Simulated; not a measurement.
## Notes on TlV₂Sb₃

```
CELL_PARAMETERS angstrom
-3.59546 3.42486 2.81536
3.35384 -3.50838 2.63153
3.44199 3.35490 -2.91247
ATOMIC_POSITIONS crystal
Sb 0.70826 0.24514 0.82444
Sb 0.23433 0.40319 0.58117
Tl 0.29927 0.76815 0.11337
Sb 0.83095 0.63847 0.51525
V 0.25622 0.30084 0.95142
V 0.73515 0.71848 0.97113
```

The numbers come from plane-wave PAW DFT: LDA, collinear spin, 420 eV, 4×5×4 (shifted by 0.5, 0, 0 steps) k points, fermi-dirac occupations (width 0.1 eV). Nothing was relaxed.

The state carries no moments; the state need not be the lowest.

What is the formation energy?

0.72 eV an atom against the elements' usual phases (free molecules for gases, crystals otherwise, with no correction for O₂ or N₂), so at this geometry it isn't bound against them. Relaxing would lower it.

How is the charge shared?

Bader charges in e: Tl -0.30, V +0.53, Sb -0.30 to -0.19. In the mean V gives up most and Tl takes most.

Is the cell too large or too small?

The pressure is 13.5 GPa (compression positive), so with the atoms held at these fractions the cell would first expand; the forces are large, so a full relaxation may end otherwise. The principal stresses 6.1, 14.8, 19.6 GPa differ, so its shape would change too.

Which atom feels the largest force, and which way?

The largest is on Sb2: 8.58 eV/Å, components (-3.93, -7.62, 0.13). It makes 147° with the line to a nearest neighbour, V5 at 2.28 Å, pointing away from it.

What do density and ELF say about some of the short contacts?

Sb–V at 2.28 Å: least valence density 0.67 e/Å³ and ELF 0.33 there. Tl–V at 2.36 Å: least valence density 0.57 e/Å³ and ELF 0.23 there. V–V at 2.42 Å: least valence density 0.52 e/Å³ and ELF 0.41 there. Both are smooth PAW fields, read partly inside the augmentation spheres.

What happens at the Fermi level?

It is a metal, with about 4.6 states/eV a cell as the mean within 0.25 eV of the Fermi level, mostly V d (65 %) and Sb p (20 %).

Origin: a cell with a point defect, so it need not be a known compound. Caveats: the k mesh is coarse if the cell is a metal; atoms or cell far from equilibrium.

The run behind this (6 atoms in its input) took 3.2 min (wall time) on one thread (processor not recorded). The program was a development build.
